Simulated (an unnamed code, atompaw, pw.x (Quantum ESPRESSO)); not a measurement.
# Equation-of-state test of one PAW (atompaw) potential (silicon (Si))

- Element: Si
- Generator: atompaw 4.2.0.5
- Type: PAW
- Functional: PBE
- Relativity: scalar-relativistic
- Frozen core: [Ne]
- Valence charge: 4
- Reference configuration: 3s1 3p3
- Partial waves: 3s (bound): rc 1.80 bohr; 3s channel at -0.4 Ry: rc 1.80 bohr; 3p (bound): rc 1.80 bohr; 3p channel at 2.8 Ry: rc 1.80 bohr
- Local potential: bessel scheme, radius 1.40 bohr
- Core correction: smooth core density matched at 1.20 bohr
- Augmentation charge: sinc compensation charge, radius 1.60 bohr; PAW radius 1.80 bohr; waves and projectors: custom rrkj vanderbiltortho

Crystal test: sc Si in pw.x 7.5, no spin, 13³ k-points, Fermi–Dirac smearing 0.01 Ry, cutoffs 40/400 Ry. The reference is all-electron LAPW (unnamed code) with the same functional, mesh and smearing; V0 and B0 come from Birch–Murnaghan fits to the pressures at five volumes. Errors are pseudo minus all-electron; Δ is the rms difference of the E(V) curves that follow from these fits, minima aligned, over ±6 % about the mean V0. Mesh and smearing are coarse, so the numbers serve the comparison and aren't converged zero-temperature values; the lattice is a test structure that the element need not adopt.

All-electron: a0 = 2.536 Å (V0 = 16.31 Å³/atom), B0 = 99.3 GPa.

How far does the potential miss the all-electron equation of state?

mean pressure error (GPa): +3.93; a0 (Å): 2.568; a0 error (%): +1.26; B0 error (%): -4.0; Δ (meV/atom): 13.3. This is a poor potential for the solid.

```csv
V (Å³/atom),P all-electron (GPa),P pseudo (GPa)
15.506,5.60,10.22
15.914,2.57,6.81
16.322,-0.08,3.81
16.730,-2.40,1.19
17.138,-4.42,-1.11
```

At the middle volume, how do free energy and pressure move when the wave cutoff is lowered (ecutrho held at 400 Ry)?

| cutoff (Ry) | shift of F (meV/atom) | shift of P (GPa) |
| --- | --- | --- |
| 18 | +8.8 | -0.05 |
| 24 | +2.5 | -0.07 |
| 32 | +0.4 | +0.01 |

Input at the middle volume:

```
&control
  calculation='scf', prefix='x', pseudo_dir='./', outdir='./tmp', tstress=.true., disk_io='none'
/
&system
  ibrav=0, nat=1, ntyp=1, ecutwfc=40, ecutrho=400, nbnd=9,
  occupations='smearing', smearing='fd', degauss=0.01
/
&electrons
  conv_thr=1e-09, mixing_beta=0.4, electron_maxstep=70
/
ATOMIC_SPECIES
Si 1.0 Si.UPF
CELL_PARAMETERS angstrom
  2.53663389 0.00000000 0.00000000
  0.00000000 2.53663389 0.00000000
  0.00000000 0.00000000 2.53663389
ATOMIC_POSITIONS crystal
Si 0.0000 0.0000 0.0000
K_POINTS automatic
13 13 13 0 0 0
```

```bash
pw.x < Si.scf.in > Si.scf.out
```

Lines of the output:

```
Message from routine setup:
     using ibrav=0 with symmetry is DISCOURAGED, use correct ibrav instead
     lattice parameter (alat)  =       4.7935  a.u.
     unit-cell volume          =     110.1463 (a.u.)^3
     number of electrons       =         4.00
     number of Kohn-Sham states=            9
     kinetic-energy cutoff     =      40.0000  Ry
     charge density cutoff     =     400.0000  Ry
     scf convergence threshold =      1.0E-09
     Exchange-correlation= SLA PW PBX PBC
     number of k points=    84  Fermi-Dirac smearing, width (Ry)=  0.0100
     negative rho (up, down):  1.895E-03 0.000E+00
     iteration #  1     ecut=    40.00 Ry     beta= 0.40
     negative rho (up, down):  2.629E-03 0.000E+00
     total energy              =     -46.69926721 Ry
     estimated scf accuracy    <       0.00679783 Ry
     iteration #  2     ecut=    40.00 Ry     beta= 0.40
     negative rho (up, down):  3.821E-03 0.000E+00
     total energy              =     -46.69881577 Ry
     estimated scf accuracy    <       0.00209941 Ry
     iteration #  3     ecut=    40.00 Ry     beta= 0.40
     negative rho (up, down):  3.965E-03 0.000E+00
     total energy              =     -46.69889658 Ry
     estimated scf accuracy    <       0.00002136 Ry
     iteration #  4     ecut=    40.00 Ry     beta= 0.40
     negative rho (up, down):  3.942E-03 0.000E+00
     total energy              =     -46.69889701 Ry
     estimated scf accuracy    <       0.00000055 Ry
     iteration #  5     ecut=    40.00 Ry     beta= 0.40
     negative rho (up, down):  3.938E-03 0.000E+00
     total energy              =     -46.69889704 Ry
     estimated scf accuracy    <          2.6E-09 Ry
     iteration #  6     ecut=    40.00 Ry     beta= 0.40
     negative rho (up, down):  3.938E-03 0.000E+00
     the Fermi energy is     8.8682 ev
!    total energy              =     -46.69889705 Ry
     estimated scf accuracy    <          8.4E-10 Ry
     smearing contrib. (-TS)   =      -0.00197359 Ry
     The total energy is F=E-TS. E is the sum of the following terms:
     one-electron contribution =       4.36962542 Ry
     hartree contribution      =       0.13550474 Ry
     xc contribution           =      -4.60600613 Ry
     ewald contribution        =      -9.47039727 Ry
     one-center paw contrib.   =     -37.12565021 Ry
     convergence has been achieved in   6 iterations
     negative rho (up, down):  3.938E-03 0.000E+00
          total   stress  (Ry/bohr**3)                   (kbar)     P=       38.14
     Message from routine punch:
     Nothing written, as per user request (disk_io='none')
```

The run at the middle volume (84 k-points, 6 iterations) took about 3.1 s on one core of a shared host (Intel(R) Xeon(R) Platinum 8488C, 192 threads, 744 GiB, load 74).
